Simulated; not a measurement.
This log comes from an electronic-structure code, run on SrZrO3, cubic perovskite. The cell was relaxed with r2SCAN and then strained (uniaxial -1.0 % along z, other directions held), with the atoms relaxed again with r2SCAN; k points keep the names of the unstrained zone.

The cell given to it:
```xyz
5
Lattice="4.1477 0.0000 0.0000 0.0000 4.1477 0.0000 0.0000 0.0000 4.1062" Properties=species:S:1:pos:R:3 pbc="T T T"
Sr    0.0000    0.0000    0.0000
Zr    2.0738    2.0738    2.0531
O     2.0738    2.0738    0.0000
O     2.0738    0.0000    2.0531
O     0.0000    2.0738    2.0531
```

What the program printed (shortened):
```
scf.n_extra_bands = 5 over 20 filled bands (N_el = 40.0): the run solves 25 bands
Pseudopotential: Sr, paw, valence charge 10, recommended cutoff 500 eV
Pseudopotential: Zr, paw, valence charge 12, recommended cutoff 500 eV
Pseudopotential: O, paw, valence charge 6, recommended cutoff 500 eV
Crystal: 5 atoms, lattice volume = 70.639 Å³
Basis set: ecut = 500 eV, 1807 PW (Γ)
Bands: 25, of which v1, the nominal top of the filled ones, is band 20 counted from 1 (19 counted from 0)
Symmetry: 16 space group operations
Space group: P4/mmm (ITA 123)
k-points: 40 of 216
SCF 1 converged in 7 iterations: F = -9465.804895 eV  dr2 = 9.06e-8
Free energy (F): -9465.804895 eV
Fermi energy:    8.843472 eV
--- Per-component energies (eV) ---
  E_band       = -198.531540
  E_kinetic    = 1113.305589
  E_local      = -2283.041633
  E_nonlocal   = 417.430524
  E_hartree    = 727.397447
  E_xc         = -544.317478
  E_vxc        = -712.821628
  E_paw        = -6164.961300
  E_vpaw       = -230.982558
  E_vtau       = 42.772295
  E_ewald      = -2731.214421
  E_core_change = -0.406601
--- Forces (eV/Å), atoms counted from 1 ---
  atom   1  Sr      0.00000      0.00000      0.00000
  atom   2  Zr      0.00000      0.00000      0.00000
  atom   3  O       0.00000      0.00000      0.00000
  atom   4  O       0.00000      0.00000      0.00000
  atom   5  O       0.00000      0.00000      0.00000
--- Stress (GPa, compression-positive) ---
        0.769247       0.000000       0.000000
        0.000000       0.769247       0.000000
        0.000000       0.000000       3.571011
  P = ⅓ Tr σ = 1.7032 GPa (17.032 kbar)
--- Band table (eV; the first three rows and the last of 40) ---
  k-point 0: bands = […, 7.7780, 7.7780, 7.8127, 8.5307, 8.5307, 8.5600, 12.7380, 12.7818, 12.7818, 14.2546, …]
  k-point 1: bands = […, 7.5342, 7.5342, 7.6355, 7.7545, 8.4700, 8.4700, 12.8358, 13.4023, 13.4023, 14.7177, …]
  k-point 2: bands = […, 6.9175, 7.1209, 7.1209, 7.3192, 8.4055, 8.4055, 13.0587, 14.6764, 14.6764, 15.5052, …]
  k-point 39: bands = […, 5.3211, 5.3376, 5.3956, 8.8270, 8.8435, 8.8435, 15.6367, 15.6853, 15.6853, 16.7091, …]
```

bands.tsv, columns around the gap (it counts bands from 0):
```tsv
# k_distance	band_15	band_16	band_17	band_18	band_19	band_20	band_21	band_22	band_23
# fermi_ev = 8.843472
# [0, 0, 0] at k_distance = 0.000000
# [0, 0.5, 0] at k_distance = 0.757436
# [0.5, 0.5, 0] at k_distance = 1.514872
# [0.5, 0.5, 0.5] at k_distance = 2.279959
# levels_relative_to = fermi_ev
0.000	-1.065	-1.031	-0.313	-0.313	-0.283	3.895	3.938	3.938	5.411
0.757	-1.912	-1.840	-1.669	-0.458	-0.425	4.362	6.449	6.461	7.053
1.515	-2.373	-1.481	-1.481	-0.707	-0.088	6.461	6.461	7.174	7.336
2.280	-3.506	-3.448	-0.017	0.000	0.000	6.793	6.842	6.842	7.866
```
In order the rows are Γ, X, M, R.

Task: What input produced it? Give the YAML.

Result:
```yaml
crystal:
  # lattice and atoms as above
kpoints:
  mp_grid: { grid: [6, 6, 6] }
  band_path:
    path: [[0.0, 0.0, 0.0], [0.0, 0.5, 0.0], [0.5, 0.5, 0.0], [0.5, 0.5, 0.5]]
    npoints: 1
hamiltonian:
  xc: r2scan
scf:
  occupations: { method: fixed }
  n_extra_bands: 5
output:
  forces: true
  stress: true
  eigenvalues: true
```
The term E_vtau belongs to a meta-GGA, which reads the kinetic-energy density. A single point prints forces and stress when the output block asks for them. The lines shown narrow the functional down without fixing it; this is the one that was run. Not every key shows in the log; this is the file that was used, less any keys that only write grids.

Run as `dft run input.yaml --threads 2 --pin off --max-ram 20275MiB --backend cpu --events-out ev --progress --plain --runs-dir out`. Wall time 4 s on 2 threads of AMD EPYC 7R13 Processor (Zen 3), with other jobs on the host, load about 1.4 per core; peak host memory 0.85 GiB.

No spin polarisation and no zero-point or thermal motion.

Spin-orbit coupling is left out.
